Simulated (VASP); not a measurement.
The system is CaC2.

```
CELL_PARAMETERS angstrom
3.63964 0.00000 0.00000
0.00000 3.63964 0.00000
0.00000 0.00000 5.00513
ATOMIC_POSITIONS crystal
Ca 0.00000 0.00000 0.00000
C 0.50000 0.50000 0.00000
C 0.00000 0.00000 0.50000
```

The cell was built by a generator and needn't be a form met in nature.

```yaml
Program: VASP 6.6.1
Task: single point
Functional: PBE
Potentials_or_basis: VASP PAW PBE potentials, release 64 (Ca_sv, C)
Cutoff: 520 eV
k_mesh: 7 × 7 × 6
Occupations: fermi-dirac, width 0.05 eV
Spin: no spin polarisation
```

On this cell: pressure -3.3 GPa; largest force under 0.003 eV/Å; band gap on the k mesh none (metal or under the smearing width).

The same run follows on a disturbed copy (atoms moved at random, drawn with an rms of 0.05 Å):

```
Ca C
1.0
     3.63964    0.00000    0.00000
     0.00000    3.63964    0.00000
     0.00000    0.00000    5.00513
Ca C
1 2
Direct
  0.98735 0.00469 0.99645
  0.50233 0.50745 0.99824
  0.00830 0.00165 0.50050
```

Question: What does the disturbed cell give?

Answer: The energy (extrapolated to zero smearing) moves by +2.5 meV/atom; pressure -3.2 GPa; largest force 0.328 eV/Å; band gap on the k mesh none (metal or under the smearing width).

Forces on the atoms (eV/Å):
```
Ca   0.250  0.063  0.166
C   -0.325 -0.028 -0.033
C    0.075 -0.034 -0.133
```

Stress tensor (GPa, compression positive):
```
-3.51  0.04 -0.04
 0.04 -3.41  0.01
-0.04  0.01 -2.81
```

Cost: of two timed runs behind this (PBE single point; inputs of 3 atoms), the shorter took 35 s of wall time and the longer 1.9 min, on one MPI rank of Intel Xeon Platinum 8488C (Sapphire Rapids). Launch command: `mpirun -np 1 vasp_std > vasp.out`. The hosts were shared with other jobs, which can slow a run.
